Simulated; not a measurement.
La₃InN₄, ordered on the wurtzite lattice (P3m1) with 8 atoms a cell, relaxed with r2SCAN. It is trigonal, P3m1 (No. 156); conventional cell a = 3.997 Å, c = 11.816 Å, 20.44 Å³ an atom. Around In lie 4 N at 2.14–2.34 Å; around La lie 4 N at 2.39–2.48 Å; around La lie 4 N at 2.36–2.50 Å; around La lie 4 N at 2.41–2.48 Å; around N lie 1 In at 2.14 Å and 3 La at 2.36 Å; around N lie 4 La at 2.41–2.48 Å; around N lie 4 La at 2.39–2.50 Å; around N lie 3 In at 2.34 Å and 1 La at 2.48 Å.

```cif
data_structure
_symmetry_space_group_name_H-M 'P3m1'
_symmetry_Int_Tables_number 156
_cell_length_a 3.9972
_cell_length_b 3.9972
_cell_length_c 11.8156
_cell_angle_alpha 90.000
_cell_angle_beta 90.000
_cell_angle_gamma 120.000
_cell_volume 163.50
loop_
_atom_site_label
_atom_site_type_symbol
_atom_site_symmetry_multiplicity
_atom_site_Wyckoff_symbol
_atom_site_fract_x
_atom_site_fract_y
_atom_site_fract_z
_atom_site_occupancy
In1 In 1 b 0.33333 0.66667 0.99975 1
La1 La 1 b 0.33333 0.66667 0.48889 1
La2 La 1 c 0.66667 0.33333 0.22311 1
La3 La 1 c 0.66667 0.33333 0.75704 1
N1 N 1 b 0.33333 0.66667 0.18099 1
N2 N 1 b 0.33333 0.66667 0.69865 1
N3 N 1 c 0.66667 0.33333 0.43486 1
N4 N 1 c 0.66667 0.33333 0.96671 1
```

3 runs of a plane-wave code on this cell differ in the functional (and in the settings that go with it). Levels are in eV from each run's valence top; v1 is the last filled band, c1 the first empty one.

Run A, mean stress -0.9 GPa (compression positive):
```tsv
point	v5	v3	v1	c1	c2	c3
Γ	-1.96	-1.43	-1.15	0.36	3.12	3.57
M	-1.16	-0.76	-0.41	2.57	3.29	3.97
K	-1.33	-1.03	-0.13	2.89	3.24	3.92
```

Run B, mean stress +1.0 GPa (compression positive):
```tsv
point	v5	v3	v1	c1	c2	c3
Γ	-1.83	-1.44	-1.13	-0.32	1.92	2.27
M	-1.09	-0.74	-0.43	1.59	2.23	2.68
K	-1.24	-0.99	-0.13	1.96	2.27	2.75
```

Run C, mean stress 0.0 GPa (compression positive):
```tsv
point	v5	v3	v1	c1	c2	c3
Γ	-1.90	-1.53	-1.16	-0.20	2.27	2.59
M	-1.14	-0.78	-0.44	1.82	2.51	3.01
K	-1.30	-1.05	-0.13	2.20	2.52	3.05
```

Problem. Match the runs to PBE, r2SCAN, HSE06.

Solution. A is HSE06, B is PBE, C is r2SCAN. In order of the gap: PBE none (overlap 0.32), r2SCAN none (overlap 0.20), HSE06 0.36 eV. The stress vanishes for r2SCAN, which relaxed the cell.

No spin polarisation and no zero-point or thermal motion; the cell was built from a prototype and may be hypothetical.

Spin-orbit coupling is left out, which matters wherever the heavy atoms make up the band edges.

The program warns that its thresholds are loose for a hybrid's stress.

Where bands overlap, v1 and c1 are numbered by the electron count and aren't everywhere filled or empty.

Where bands overlap the cell is a metal at that level, and these k meshes limit energies, forces and stress. Overlaps of a few tenths of an eV in semilocal functionals can be an artefact that a hybrid or GW lifts.

The meshes of the hybrids are coarse, so their gaps aren't converged to the digits shown.

Wall-clock times with 8 atoms in the input: PBE band structure, 20 s on 2 threads; r2SCAN single point, 24 s on 2 threads; r2SCAN relaxation, 38 s on 2 threads; PBE relaxation, 38 s on 2 threads; HSE06 single point, 71 s on one NVIDIA H100 GPU, with 2 threads. They ran on 2 threads of AMD EPYC 7R13 (Zen 3), plus one NVIDIA H100 GPU for one of the runs. Each time covers all that its run computed. The hosts were shared with other jobs. The program was a development build.
